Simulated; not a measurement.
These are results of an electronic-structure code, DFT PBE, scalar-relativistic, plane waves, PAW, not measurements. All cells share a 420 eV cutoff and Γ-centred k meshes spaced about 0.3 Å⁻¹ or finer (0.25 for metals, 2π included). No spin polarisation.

Relaxed structures of Sc₂Ga₄N, with energies over the first row. Coordination counts Ga or Sc atoms around N (for each partner element, those within 1.25 times its shortest distance or 1.15 times the sum of covalent radii, where it is the nearest in units of that sum or under 1.3).

```csv
#,form,sites,V (Å³/atom),coordination,ΔE (meV/atom)
1,P-3m1,"Sc 2d; Ga 2c, 2d; N 1a",17.0,N 6,0
2,P6_3/mmc,"Sc 4f; Ga 4e, 4f; N 2a",17.5,N 6,1
```

A further structure, relaxed alike:

```xyz
7
Lattice="1.6150 0.9324 13.3135 -1.6150 0.9324 13.3135 0.0000 -1.8649 13.3135" Properties=species:S:1:pos:R:3 pbc="T T T"
Sc    0.0000    0.0000   25.4185
Sc    0.0000    0.0000   14.5219
Ga    0.0000    0.0000    7.7053
Ga    0.0000    0.0000   32.2351
Ga    0.0000    0.0000   36.4035
Ga    0.0000    0.0000    3.5369
N     0.0000    0.0000    0.0000
```

Question: Place it among the others.

Answer: It is the highest, 38 meV/atom above row 1, with space group R-3m (No. 166) and 17.2 Å³/atom. Counting Ga or Sc atoms around N, this cell and row 1 both have N 6. Sc is surrounded by 3 N at 2.22 Å, 3 Ga at 2.98 Å and 9 Sc at 3.05–3.23 Å; Ga on its first site has 6 Ga at 2.79–2.81 Å and 6 Ga at 3.23 Å; Ga on its second site is surrounded by 3 Ga at 2.79 Å, 3 Sc at 2.98 Å, 6 Ga at 3.23 Å and 1 N at 3.54 Å; around N lie 6 Sc at 2.22 Å, 6 N at 3.23 Å and 2 Ga at 3.54 Å.

For metals, differences of a few meV/atom aren't resolved. Trial moments fell under 0.15 μB along the way in P-3m1, P6_3/mmc and R-3m; another start might hold them. With atoms moved at random, row 2 (by 35 meV/atom) fell into a lower structure. Row 1 and the further cell had no clear such test and can be saddle points.

Wall times with 7 to 14 atoms in the input, where recorded: PBE single point (6 runs), 11 to 24 s each; PBE cell relaxation (3 runs), 63 s to 3.1 min each. They ran on one thread of Intel Xeon 6975P-C (Granite Rapids). Launch command: `dft run input.yaml --threads 1 --pin off --max-ram 2560MiB --backend cpu --events-out ev --progress --plain --runs-dir out`. This isn't a like-for-like benchmark. The hosts were shared with other jobs. The program was a development build.
